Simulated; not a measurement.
PtRh:

```
CELL_PARAMETERS angstrom
0.00000 2.43486 2.43486
2.43486 0.00000 2.43486
2.43486 2.43486 0.00000
ATOMIC_POSITIONS crystal
Rh 0.50000 0.50000 0.50000
Pt 0.00000 0.00000 0.00000
```

The cell was built by a generator and needn't be a form met in nature.

| Property | Result |
| --- | --- |
| Program | unnamed code |
| Task | relaxation of cell and atoms |
| Functional | PBEsol |
| Dispersion | D3(BJ) |
| Potentials or basis | built-in PAW |
| Cutoff | 420 eV (not typed: the program's choice for these potentials) |
| k mesh | 9 × 9 × 9 |
| Occupations | fermi-dirac, width 0.05 eV |
| Spin | no spin polarisation |

At the start: volume 14.44 Å³/atom.

**Question.** Where does the relaxation end?

**Answer.** It ends after 5 steps and the volume is 16.09 Å³/atom (+11.5 %); space group Fm-3m (No. 225, to 0.05 Å).

The path:
| step | energy change (eV) | largest force (eV/Å) | volume (Å³) |
| --- | --- | --- | --- |
| 1 | 0.0000 | 0.0000 | 28.87 |
| 2 | -0.2776 | 0.0000 | 33.30 |
| 3 | -0.3038 | 0.0000 | 32.40 |
| 4 | -0.3050 | 0.0000 | 32.18 |
| 5 | -0.3067 | 0.0000 | 32.18 |

Final structure:
```cif
data_structure
_symmetry_space_group_name_H-M 'P 1'
_symmetry_Int_Tables_number 1
_cell_length_a 3.5703
_cell_length_b 3.5703
_cell_length_c 3.5703
_cell_angle_alpha 60.000
_cell_angle_beta 60.000
_cell_angle_gamma 60.000
_cell_volume 32.18
loop_
_atom_site_label
_atom_site_type_symbol
_atom_site_fract_x
_atom_site_fract_y
_atom_site_fract_z
_atom_site_occupancy
Rh1 Rh 0.50000 0.50000 0.50000 1
Pt1 Pt 0.00000 0.00000 0.00000 1
```

Caveat: the plane-wave basis is chosen anew once the cell has moved, so the energies of steps on either side of that aren't comparable; pairwise dispersion overbinds metals, which lowers pressure and volume; the PAW data sets come from PBE, with cores solved anew for the run's functional, which leaves a small shift of forces and pressure.

Cost: the PBEsol+D3(BJ) cell relaxation behind this (2 atoms in its input) took 4.6 s on 2 threads of AMD EPYC 7R43 (Zen 3), with a peak memory of 0.38 GiB. Launch command: `dft run input.yaml --threads 2 --pin off --max-ram 5632MiB --backend cpu --events-out ev --progress --plain --runs-dir out`. The host was shared with other jobs. The program was a development build.
